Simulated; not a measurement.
System: Gd2O3, 5 atoms in the cell.

```
Gd O
1.0
     3.74000    0.00000    0.00000
    -1.87000    3.23894    0.00000
     0.00000    0.00000    5.88000
Gd O
2 3
Direct
  0.33333 0.66667 0.25000
  0.66667 0.33333 0.75000
  0.00000 0.00000 0.00000
  0.33333 0.66667 0.64500
  0.66667 0.33333 0.35500
```

Code and potentials: built-in PAW hard set, 700 eV. Settings: k-mesh 5×5×3 Γ-centred; Fermi–Dirac smearing of 0.05 eV; starting moments Gd1 7, Gd2 -7 μB; no spin–orbit coupling.

One run gave:

```
Pressure        : -0.52 GPa
Gap on the mesh : 4.44 eV
```

```tsv
atom	Fx (eV/Å)	Fy (eV/Å)	Fz (eV/Å)	moment (μB)
Gd1	0.000	0.000	-0.197	6.84
Gd2	0.000	0.000	0.197	-6.84
O3	0.000	0.000	0.000	0.00
O4	0.000	0.000	0.037	0.01
O5	0.000	0.000	-0.037	-0.01
```
Site moments are counted near each atom and needn't add up to the net moment.

Which level of theory was it?
A. PBE
B. r²SCAN

B. All runs:

```csv
level,pressure (GPa),gap (eV),rms force (eV/Å)
PBE,1.95,3.34,0.142
r²SCAN,-0.52,4.44,0.126
```

The stress includes the program's correction for the finite plane-wave basis.

A gap read on the mesh is an upper bound of this method's gap, since the mesh can miss a band edge. The cell is a model and need not be the structure known for this compound. Spin–orbit coupling is left out; with heavy elements it can shift the gap and split levels by tenths of an eV. With an open f shell the self-consistent state may not be the lowest one. Potentials made with PBE were used with another functional (at least in: built-in PAW hard set, 700 eV (r²SCAN)). Semilocal functionals give gaps that mostly lie well below measured ones.
